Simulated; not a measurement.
Two states of CoGeAsF

```
Ge Co As F
1.0
     3.74873   -0.07967    0.00785
    -0.07967    3.73822   -0.01750
     0.01638   -0.03649    7.89125
Ge Co As F
2 2 2 2
Direct
  0.22968 0.22329 0.13428
  0.75423 0.73814 0.86148
  0.76335 0.24793 0.50819
  0.23288 0.75463 0.48580
  0.25389 0.21914 0.65063
  0.73211 0.71879 0.33574
  0.74452 0.26052 0.98324
  0.24383 0.70115 0.99205
```

Method: PBE, with U_eff = 1.31 eV on Co d (all-electron-ortho-atomic projectors); PAW, plane waves to 420 eV, 5×5×3 (shifted by 0, 0.5, 0.5 steps) mesh, fermi-dirac occupations (width 0.1151 eV), atoms fixed.

State A: Co3 up, Co4 up (collinear spin). State B: no moments (no spin polarisation).

**Question.** Compare the two self-consistent states.

**Answer.** State A is lower by 7.3 meV an atom at zero smearing; in free energy at this smearing B lies +3.5 meV an atom from A. So small a gap isn't resolved on this mesh where a state is a metal.

```tsv
state	free energy (meV/atom)	largest moment in a small sphere (μB)	net moment (μB/cell)	gap on mesh (eV)	pressure (GPa)	largest force (eV/Å)
A	0.0	0.41	0.85	metal	19.4	3.40
B	3.5	0.00	0.00	metal	19.2	3.38
```

Origin: a cell with some sites substituted, so it need not be a known compound. Caveats: another magnetic order, which this cell may not hold, can open a gap; the k mesh is coarse if the cell is a metal; atoms or cell far from equilibrium.

Cost: of two timed runs behind this (inputs of 8 atoms), the shorter needed 26 s of wall time and the longer 63 s, on one thread (processor not recorded). The program was a development build.
